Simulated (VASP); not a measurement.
A run of VASP 6.6.1 is set up as follows.

INCAR

```
SYSTEM = SnTe
PREC     = Accurate       ! precision mode
ENCUT    = 500            ! plane-wave cutoff, eV
EDIFF    = 1E-6           ! SCF threshold, eV
ISMEAR   = 0              ! smearing method
SIGMA    = 0.3            ! smearing width, eV
LREAL    = .False.        ! projectors in reciprocal space
LASPH    = .True.         ! aspherical terms in the spheres
NELM     = 120            ! most SCF steps
ALGO     = Normal         ! electronic algorithm
ISIF     = 2              ! what is computed and relaxed
LWAVE    = .False.        ! write WAVECAR
LCHARG   = .False.        ! write CHGCAR
GGA      = PE             ! functional
IVDW     = 12             ! dispersion correction
NBANDS   = 28             ! bands
GGA_COMPAT= .False.
```

File KPOINTS:

```
regular mesh
0
Gamma
  4 4 4
  0 0 0
```

Contents of POSCAR:

```
SnTe
1.0
    0.0000000000      3.1508500000      3.1508500000
    3.1508500000      0.0000000000      3.1508500000
    6.3017000000      6.3017000000      0.0000000000
Sn Te
2 2
Direct
    0.0000000000      0.0000000000      0.0000000000
    0.0000000000      0.0000000000      0.5000000000
    0.5000000000      0.5000000000      0.2500000000
    0.5000000000      0.5000000000      0.7500000000
```

Potentials or basis: VASP PAW PBE potentials, release 64 (Sn_d, Te).

The run is started by

```console
$ cat potpaw_PBE.64/Sn_d/POTCAR potpaw_PBE.64/Te/POTCAR > POTCAR
$ mpirun -np 1 vasp_std > vasp.out
```

(1) Predict the dispersion energy per atom.

(2) Estimate the pressure.

(3) Predict the band gap on the k mesh.

## Answers

(1) -0.401 eV.

(2) 0.0 GPa.

(3) 0.09 eV.

Caveat: three body term missing; so wide a smearing shifts energies and pressures; semilocal functionals underestimate gaps, and a narrow one can read as zero; spin-orbit coupling is left out, which moves the levels of the heavy elements.

**Experimental background.**

From a printed reference work, textbook, for a bulk crystal of SnTe at 300 K: band gap 0.18 eV (direct).

Against the measured gap of SnTe, 0.18 eV (direct; 300 K; a printed reference work, textbook), the calculated 0.09 eV is off by -0.09 eV. Spin-orbit coupling on Sn, Te is left out. The value is that of PBE+D3(BJ) on a finite k mesh, which can miss the band edges, without temperature or zero-point motion. Semilocal functionals fall short of measured gaps as a rule.

Run time: the PBE+D3(BJ) single point behind this (4 atoms in its input) took 44 s of wall time on one MPI rank of Intel Xeon 8481C. The host was shared, so the time is rough.
